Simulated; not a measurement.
Here is an unrelaxed guess for TiW3C4.

```cif
data_structure
_symmetry_space_group_name_H-M 'P4/mmm'
_symmetry_Int_Tables_number 123
_cell_length_a 3.4634
_cell_length_b 3.4634
_cell_length_c 9.7961
_cell_angle_alpha 90.000
_cell_angle_beta 90.000
_cell_angle_gamma 90.000
_cell_volume 117.51
loop_
_atom_site_label
_atom_site_type_symbol
_atom_site_symmetry_multiplicity
_atom_site_Wyckoff_symbol
_atom_site_fract_x
_atom_site_fract_y
_atom_site_fract_z
_atom_site_occupancy
Ti1 Ti 1 a 0.00000 0.00000 0.00000 1
W1 W 2 h 0.50000 0.50000 0.25000 1
W2 W 1 b 0.00000 0.00000 0.50000 1
C1 C 2 g 0.00000 0.00000 0.25000 1
C2 C 1 d 0.50000 0.50000 0.50000 1
C3 C 1 c 0.50000 0.50000 0.00000 1
```

Level of theory: DFT PBE, scalar-relativistic, plane waves, PAW. Cutoff 420 eV; k points 6×6×2 on the computed 8-atom cell (Γ-centred); Gaussian smearing, width 0.10 eV; no spin polarisation.

The zero of energy is the elements' standard structures at the same level; no fitted shifts are applied.

**Question.** How far from equilibrium is it?

**Answer.** The pressure is -55.3 GPa (the mean over three directions, positive in compression), the largest force is 0.43 eV/Å, and the energy is +0.96 eV/atom against the elements. The shortest distance is 2.45 Å.

**Question.** How much does it gain on relaxing, and where does it end?

**Answer.** Relaxing gains about 1.0 eV/atom (the start's value is from the coarse mesh, so the gain is rough) in 12 ionic steps and ends at −0.06 eV/atom on the finer mesh. The symmetry stays P4/mmm (No. 123). The volume per atom shrinks by 29.3 %, from 14.7 to 10.4 Å³. The shortest distance goes from 2.45 Å (Ti–C and W–C) to 2.11 Å (W–C). Conventional cell: a = 3.090 Å, c = 8.695 Å. Ti is surrounded by 6 C at 2.15–2.19 Å and 8 W at 3.04 Å; W on a site of symmetry 4mm has 6 C at 2.11–2.24 Å and 4 Ti at 3.04 Å; C on a site of symmetry 4mm is surrounded by 1 Ti at 2.15 Å and 5 W at 2.19–2.20 Å; 3 more sites not described.

The last run used a 12×12×6 mesh (in the run's order of axes) for its 8-atom cell and Gaussian smearing of 0.10 eV. These runs have no spin–orbit coupling, which can matter for W. The reference form of C is held partly by dispersion forces, which this level lacks. The relaxation can't lower the symmetry of the start. A structure relaxed within its symmetry needn't be a true minimum. Another cell of TiW3C4 relaxed alike but with spin, in P-6m2, lies 84 meV/atom lower, so this cell isn't the stable form at this level.

Wall-clock times with 8 atoms in the input, where recorded: PBE single point (2 runs), 6.1 to 18 s each; PBE cell relaxation (3 runs), 42 s to 5.7 min each. They ran on one thread of Intel Xeon Platinum 8259CL (Skylake/Cascade Lake). Launch command: `dft run input.yaml --threads 1 --pin off --max-ram 2560MiB --backend cpu --events-out ev --progress --plain --runs-dir out`. Each time covers all that its run computed. The hosts were shared, and the program was a development build.
